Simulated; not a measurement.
## MgSe: start and end of a relaxation

Recipe of this trial structure of MgSe: 4-connected net, two elements alternating (C2/c, No. 15). Lengths were set from tabulated atomic sizes, so they are only a guess.

start.xyz

```xyz
8
Lattice="2.8257 -2.7253 0.0000 2.8257 2.7253 0.0000 -2.5300 0.0000 12.1060" Properties=species:S:1:pos:R:3 pbc="T T T"
Mg   -1.2650    0.0000    6.0530
Mg    0.0000    0.0000    0.0000
Mg    0.9283   -0.3514    9.0795
Mg    2.1933    0.3514    3.0265
Se    0.6235   -0.9210    4.5091
Se    3.7630   -0.9210    1.5439
Se    2.4980    0.9210    7.5969
Se   -0.6415    0.9210   10.5621
```

The calculation used an electronic-structure code, DFT PBE, scalar-relativistic, plane waves, PAW. Cutoff 420 eV, Gaussian smearing, Γ-centred meshes. Cell and atoms relax first on a coarse mesh and then on a converged one. In between, the cell is made exact in the group found at 0.06 Å. The steps can't lower the symmetry of their start. No spin polarisation.

end.xyz

```xyz
2
Lattice="0.0000 2.7542 2.7542 2.7542 0.0000 2.7542 2.7542 2.7542 0.0000" Properties=species:S:1:pos:R:3 pbc="T T T"
Mg    0.0000    0.0000    0.0000
Se    2.7542    2.7542    2.7542
```

The symmetry goes from C2/c (No. 15) to Fm-3m (No. 225), and the primitive cell from 8 to 2 atoms. The end has the rock salt type. The volume per atom shrinks by 10.4 %, from 23.3 to 20.9 Å³. The shortest distance goes from 2.43 Å (Mg–Se) to 2.75 Å (Mg–Se). The energy falls by about 0.24 eV/atom (the start's value is from the coarse mesh). The end is written in a standard setting, so origin, axes and order of atoms can differ from the start's.

For MgSe, the volume per atom is 20.89 Å³. The density is 4.10 g/cm³. The energy over the elements is −1.241 eV/atom. The gap on the 8×8×8 mesh of the 2-atom cell is 1.77 eV.

Energies over the elements count from the elements' standard structures at the same level, with no fitted energy shifts. A negative formation energy is needed for stability but isn't enough: competing phases decide.

The last run used Gaussian smearing of 0.02 eV. Kohn–Sham gaps at this level usually fall short of measured ones. The reference form of Se is held partly by dispersion forces, which this level lacks. A structure relaxed within its symmetry needn't be a true minimum. In all, the 4 runs took 4.1 min on 1 thread of Arm Neoverse V1 (shared host).
